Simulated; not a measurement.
CaSi$_{2}$Ag$_{2}$, a cell with some sites substituted

```
Si Ca Ag
1.0
     0.07876    4.28666   -0.08725
     4.28679    0.07876   -0.03999
     2.23226    2.29068   -5.32992
Si Ca Ag
2 1 2
Direct
  0.37961 0.39231 0.22737
  0.60604 0.62451 0.77382
  0.00390 0.00066 0.99485
  0.75514 0.24526 0.48749
  0.23971 0.75478 0.49737
```

Method: r2SCAN, no spin polarisation; PAW, plane waves to 500 eV, 5×5×4 (shifted by 0, 0.5, 0 steps) mesh, fermi-dirac occupations (width 0.1 eV), atoms fixed.

Formation energy: -0.27 eV an atom against the elements' usual phases (free molecules for gases, crystals otherwise, with no correction for O₂ or N₂), so it is bound against them; other compounds may still compete. Relaxing would lower it.
Stress: The pressure is -0.6 GPa (compression positive), so with the atoms held at these fractions the cell would first shrink; the forces are large, so a full relaxation may end otherwise. The principal stresses -4.6, 0.5, 2.5 GPa differ, so its shape would change too.
At the Fermi level: It is a metal, with about 1.6 states/eV a cell as the mean within 0.25 eV of the Fermi level, mostly Si p (64 %).
Forces: The largest is on Si1: 1.13 eV/Å, components (0.03, 0.35, 1.07). It makes 19° with the line to a nearest neighbour, Si2 at 2.39 Å, pointing towards it.

Origin: a cell with some sites substituted, so it need not be a known compound. Caveats: the k mesh is coarse if the cell is a metal.

Timing: the run behind this (5 atoms in its input) took 58 s on 2 threads (processor not recorded). The program was a development build.
